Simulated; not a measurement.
# Trial structures of BeH2: starts and ends

Level of theory: DFT PBE, scalar-relativistic, plane waves, PAW. Settings: cutoff 420 eV, Γ-centred meshes spaced at most about 0.3 Å⁻¹ (2π included), Gaussian smearing. No spin polarisation in the final relaxations.

Each guess was relaxed in cell and atoms at zero pressure, within the symmetry of its start. All energies are static (0 K, no zero-point motion). Coordination counts H atoms around Be (those within 1.25 times the shortest such distance or 1.15 times the sum of covalent radii).

```tsv
guess	made from	start group	V start (Å³/atom)	end group	V end (Å³/atom)	coordination at the end	gap on mesh (eV)	E over the lowest end (meV/atom)
1	4-connected net, bridging atoms on its edges, bridges bent	P-62c	9.7	P-62c	10.2	Be 4	5.51	0
2	4-connected net, bridging atoms on its edges, bridges bent	C2/m	7.1	?	?	?	?	?
3	4-connected net, bridging atoms on its edges, bridges bent	P4_2cm	7.7	P4_2/mcm	10.0	Be 4	3.60	86
4	4-connected net, bridging atoms on its edges, bridges bent	P6_5	6.7	P6_5	9.1	Be 4	6.06	21
5	4-connected net, bridging atoms on its edges, bridges bent	Pccn	6.2	Pccn	8.7	Be 4	5.63	26
6	4-connected net, bridging atoms on its edges, bridges bent	C2	8.5	C2	10.0	Be 4	5.93	1
```

Guess 2 as it starts:

```
Be H
1.0
     1.97926   -4.57311    0.00000
     1.97926    4.57311    0.00000
     0.00000    0.00000    3.50693
Be H
3 6
Cartesian
  1.9793 1.6285 1.7535
  1.9793 -1.6285 1.7535
  1.9793 0.0000 0.0000
  0.9896 2.2866 1.7535
  0.9896 -2.2866 1.7535
  2.1813 0.5506 0.9871
  1.7772 0.5506 2.5198
  2.1813 -0.5506 0.9871
  1.7772 -0.5506 2.5198
```

Question: Predict the end of this guess and its energy over the lowest end.

Answer: It ends in space group C2/m (No. 12), with a = 4.642 Å, b = 10.683 Å, c = 4.073 Å, β = 110.8°, 10.5 Å³/atom and a gap of 2.45 eV; its coordination is Be 4. It lies 197 meV/atom over the lowest end, above guess 3 and so the highest of the set. Counting H atoms around Be, this end and the lowest (guess 1) both have Be 4.

```
CELL_PARAMETERS angstrom
2.32107 -5.34161 0.00000
2.32107 5.34161 0.00000
-1.44339 0.00000 3.80825
ATOMIC_POSITIONS crystal
Be 0.67379 0.32621 0.50000
Be 0.32621 0.67379 0.50000
Be 0.50000 0.50000 0.00000
H 0.00000 0.50000 0.50000
H 0.50000 0.00000 0.50000
H 0.49019 0.28993 0.18968
H 0.71007 0.50981 0.81032
H 0.28993 0.49019 0.18968
H 0.50981 0.71007 0.81032
```

Formation energies are uncorrected and refer to the elements' standard structures at the same level (H₂ as a molecule).

Question: Is the lowest end bound against the elements?

Answer: Yes: its formation energy is −0.049 eV/atom. Whether it is stable depends on the other phases of the system, which aren't compared here.

Kohn–Sham gaps at this level usually fall short of measured ones. With hydrogen, zero-point motion can shift formation energies by some tens of meV/atom. Cells relaxed within their symmetry can be saddle points; a later kick test found a lower structure for BeH2 P-62c. The part of the Crystallography Open Database at hand lists BeH2 in space group No. 72, which no cell shown has. Some types were kept out of the candidates beforehand, so the set may lack a known form.

Time and hardware: 6 of the runs behind this (PBE cell relaxation; inputs of 9 to 24 atoms) took 31 to 71 s of wall time each (median 55 s), on one thread of various Arm Neoverse and Intel Xeon processors. Launch command: `dft run input.yaml --threads 1 --pin off --max-ram 2560MiB --backend cpu --events-out ev --progress --plain --runs-dir out`. The hosts were shared, so the times are rough. The program was a development build.
